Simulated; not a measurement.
Below is a relaxed structure of Mo2WS6. The cell was found from a structure generator's guess, not taken from experiment.

Method: DFT PBE, scalar-relativistic, plane waves, PAW. Cutoff 420 eV, Γ-centred mesh, Gaussian smearing, no spin polarisation.

```
CELL_PARAMETERS angstrom
5.51997 0.00000 0.00000
-2.75998 4.78043 0.00000
0.00000 0.00000 7.89240
ATOMIC_POSITIONS crystal
Mo 0.33333 0.66667 0.00000
Mo 0.66667 0.33333 0.00000
W 0.00000 0.00000 0.00000
S 0.33281 0.00000 0.19821
S 0.00000 0.33281 0.19821
S 0.66719 0.66719 0.19821
S 0.33281 0.00000 0.80179
S 0.00000 0.33281 0.80179
S 0.66719 0.66719 0.80179
```

The zero of energy is the elements' standard structures at the same level; no fitted shifts are applied.

**Question.** Find its symmetry and describe it.

**Answer.** P-62m (No. 189). Conventional cell: a = 5.520 Å, c = 7.892 Å. Mo is surrounded by 6 S at 2.42 Å, 3 W at 3.19 Å and 3 Mo at 3.19 Å; W is surrounded by 6 S at 2.41 Å and 6 Mo at 3.19 Å; S is surrounded by 1 W at 2.41 Å and 2 Mo at 2.42 Å.

**Question.** How far does it lie from the elements in energy?

**Answer.** −0.875 eV/atom. A negative formation energy is needed for stability but isn't enough: competing phases decide.

**Question.** Is it a metal?

**Answer.** No, the gap on the 6×6×4 mesh is 1.48 eV.

The last run used a 6×6×4 mesh (in the run's order of axes) for its 9-atom cell and Gaussian smearing of 0.02 eV. Weakly bound directions are ill-defined at this level, which has no dispersion term. These runs have no spin–orbit coupling, which can matter for W. Kohn–Sham gaps at this level usually fall short of measured ones. The reference form of S is held partly by dispersion forces, which this level lacks. A structure relaxed within its symmetry needn't be a true minimum.

Wall time of the runs with 9 atoms in the input, where recorded: PBE single point, 52 s; PBE cell relaxation (2 runs), 41 s to 16 min each. They ran on one thread of Intel Xeon Platinum 8375C (Ice Lake). Launch command: `dft run input.yaml --threads 1 --pin off --max-ram 2560MiB --backend cpu --events-out ev --progress --plain --runs-dir out`. The times give a sense of scale, and aren't a controlled comparison. The hosts were shared with other jobs. The program was a development build.
